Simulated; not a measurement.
Method: DFT PBE, scalar-relativistic, plane waves, PAW. Settings: cutoff 420 eV, Γ-centred meshes spaced at most about 0.3 Å⁻¹, and about 0.25 Å⁻¹ or finer for metals (2π included), Gaussian smearing. No spin polarisation.

All energies are static (0 K, no zero-point motion).

Question: Which of these relaxed structures of Zr₃AlN₄ is the lowest in energy?
A.

Space group P-4m2 (No. 115). a = 3.437 Å, b = 3.437 Å, c = 9.633 Å, α = 90.00°, β = 90.00°, γ = 90.00°
```tsv
atom	site	symmetry	x	y	z
Zr	2f	2mm.	0.5000	0.5000	0.2394
Zr	1d	-4m2	0.0000	0.0000	0.5000
Al	1a	-4m2	0.0000	0.0000	0.0000
N	2g	2mm.	0.5000	0.0000	0.1017
N	2g	2mm.	0.0000	0.5000	0.3635
```

B.

Space group R-3m:H (No. 166). a = 3.159 Å, b = 3.159 Å, c = 31.424 Å, α = 90.00°, β = 90.00°, γ = 120.00°
| atom | site | symmetry | x | y | z |
| --- | --- | --- | --- | --- | --- |
| Zr | 3b | -3m | 0.3333 | 0.6667 | 0.1667 |
| Zr | 6c | 3m | 0.0000 | 0.0000 | 0.2519 |
| Al | 3a | -3m | 0.0000 | 0.0000 | 0.0000 |
| N | 6c | 3m | 0.6667 | 0.3333 | 0.2102 |
| N | 6c | 3m | 0.3333 | 0.6667 | 0.2979 |

C.

Space group Pmmm (No. 47). a = 3.140 Å, b = 4.513 Å, c = 6.433 Å, α = 90.00°, β = 90.00°, γ = 90.00°
```csv
atom,site,symmetry,x,y,z
Zr,2t,mm2,0.5000,0.5000,0.2513
Zr,1c,mmm,0.0000,0.0000,0.5000
Al,1a,mmm,0.0000,0.0000,0.0000
N,1g,mmm,0.0000,0.5000,0.5000
N,2s,mm2,0.5000,0.0000,0.7828
N,1e,mmm,0.0000,0.5000,0.0000
```

D.

Space group I-42m (No. 121). a = 4.866 Å, b = 4.866 Å, c = 9.583 Å, α = 90.00°, β = 90.00°, γ = 90.00°
```json
{"atom": "Zr", "site": "4d", "symmetry": "-4..", "x": "0.0000", "y": "0.5000", "z": "0.2500"}
{"atom": "Zr", "site": "2a", "symmetry": "-42m", "x": "0.0000", "y": "0.0000", "z": "0.0000"}
{"atom": "Al", "site": "2b", "symmetry": "-42m", "x": "0.5000", "y": "0.5000", "z": "0.0000"}
{"atom": "N", "site": "8i", "symmetry": "..m", "x": "0.7686", "y": "0.2314", "z": "0.3837"}
```

E.

Space group P-43m (No. 215). a = 4.847 Å, b = 4.847 Å, c = 4.847 Å, α = 90.00°, β = 90.00°, γ = 90.00°
```tsv
atom	site	symmetry	x	y	z
Zr	3c	-42.m	0.0000	0.5000	0.5000
Al	1a	-43m	0.0000	0.0000	0.0000
N	4e	.3m	0.2328	0.2328	0.7672
```

Answer: B. The next of these, C, lies 18 meV/atom higher. Counting N atoms around Al and Zr (those within 1.25 times the shortest such distance or 1.15 times the sum of covalent radii, 1.27 where that leaves under three): B has Zr 6, Al 6; C has Zr 6, Al 6; A has Zr 4, Al 4; D has Zr 4, Al 4; E has Zr 4, Al 4. All come from invented guesses.

The k mesh leaves some 4 meV/atom of noise in the energy of each metallic cell. Cells relaxed within their symmetry can be saddle points. Some candidate types were left out of the draw beforehand, so a known form may be missing.
